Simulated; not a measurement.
The calculation used DFT PBE, scalar-relativistic, plane waves, PAW. Settings: cutoff 420 eV, Γ-centred meshes spaced at most about 0.3 Å⁻¹, and about 0.25 Å⁻¹ or finer for metals (2π included), Gaussian smearing. Cells run with spin keep no moment; the others have no spin polarisation.

All energies are static (0 K, no zero-point motion).

Task: Order these relaxed structures of Ta3TiN4 by energy, lowest first, with the energy over the lowest of them.
A.

```cif
data_structure
_symmetry_space_group_name_H-M 'P-6m2'
_symmetry_Int_Tables_number 187
_cell_length_a 2.9427
_cell_length_b 2.9427
_cell_length_c 11.3826
_cell_angle_alpha 90.000
_cell_angle_beta 90.000
_cell_angle_gamma 120.000
_cell_volume 85.36
loop_
_atom_site_label
_atom_site_type_symbol
_atom_site_symmetry_multiplicity
_atom_site_Wyckoff_symbol
_atom_site_fract_x
_atom_site_fract_y
_atom_site_fract_z
_atom_site_occupancy
Ti1 Ti 1 b 0.00000 0.00000 0.50000 1
Ta1 Ta 1 a 0.00000 0.00000 0.00000 1
Ta2 Ta 2 g 0.00000 0.00000 0.25496 1
N1 N 2 i 0.66667 0.33333 0.87328 1
N2 N 2 i 0.66667 0.33333 0.37788 1
```

B.

```cif
data_structure
_symmetry_space_group_name_H-M 'P-3m1'
_symmetry_Int_Tables_number 164
_cell_length_a 2.9236
_cell_length_b 2.9236
_cell_length_c 11.5260
_cell_angle_alpha 90.000
_cell_angle_beta 90.000
_cell_angle_gamma 120.000
_cell_volume 85.32
loop_
_atom_site_label
_atom_site_type_symbol
_atom_site_symmetry_multiplicity
_atom_site_Wyckoff_symbol
_atom_site_fract_x
_atom_site_fract_y
_atom_site_fract_z
_atom_site_occupancy
Ti1 Ti 1 b 0.00000 0.00000 0.50000 1
Ta1 Ta 1 a 0.00000 0.00000 0.00000 1
Ta2 Ta 2 c 0.00000 0.00000 0.25650 1
N1 N 2 d 0.33333 0.66667 0.12687 1
N2 N 2 d 0.33333 0.66667 0.61814 1
```

C.

```cif
data_structure
_symmetry_space_group_name_H-M 'P4/mmm'
_symmetry_Int_Tables_number 123
_cell_length_a 3.0999
_cell_length_b 3.0999
_cell_length_c 8.7487
_cell_angle_alpha 90.000
_cell_angle_beta 90.000
_cell_angle_gamma 90.000
_cell_volume 84.07
loop_
_atom_site_label
_atom_site_type_symbol
_atom_site_symmetry_multiplicity
_atom_site_Wyckoff_symbol
_atom_site_fract_x
_atom_site_fract_y
_atom_site_fract_z
_atom_site_occupancy
Ti1 Ti 1 b 0.00000 0.00000 0.50000 1
Ta1 Ta 1 a 0.00000 0.00000 0.00000 1
Ta2 Ta 2 h 0.50000 0.50000 0.25658 1
N1 N 2 g 0.00000 0.00000 0.74615 1
N2 N 1 c 0.50000 0.50000 0.00000 1
N3 N 1 d 0.50000 0.50000 0.50000 1
```

D.

```cif
data_structure
_symmetry_space_group_name_H-M 'P-6m2'
_symmetry_Int_Tables_number 187
_cell_length_a 5.8745
_cell_length_b 5.8745
_cell_length_c 2.8551
_cell_angle_alpha 90.000
_cell_angle_beta 90.000
_cell_angle_gamma 120.000
_cell_volume 85.33
loop_
_atom_site_label
_atom_site_type_symbol
_atom_site_symmetry_multiplicity
_atom_site_Wyckoff_symbol
_atom_site_fract_x
_atom_site_fract_y
_atom_site_fract_z
_atom_site_occupancy
Ti1 Ti 1 f 0.66667 0.33333 0.50000 1
Ta1 Ta 3 k 0.16817 0.33634 0.50000 1
N1 N 1 a 0.00000 0.00000 0.00000 1
N2 N 3 j 0.99905 0.49953 0.00000 1
```

Result: A (0 meV/atom), D (18 meV/atom), C (128 meV/atom), B (158 meV/atom). Forms: A P-6m2; D P-6m2; C P4/mmm; B P-3m1. Counting N atoms around Ta and Ti (those within 1.25 times the shortest such distance or 1.15 times the sum of covalent radii, 1.27 where that leaves under three): A has Ta 6, Ti 6; D has Ta 6, Ti 6; C has Ta 6, Ti 6; B has Ta 6, Ti 6. All come from invented guesses. Shaken at random and relaxed again, A came back.

The k mesh leaves some 4 meV/atom of noise in the energy of each metallic cell. Spin–orbit coupling, which can matter for Ta, is left out. Cells without such a test can be saddle points. Some structure types and database cells were kept out of the candidates from the start, so a known form may be missing.
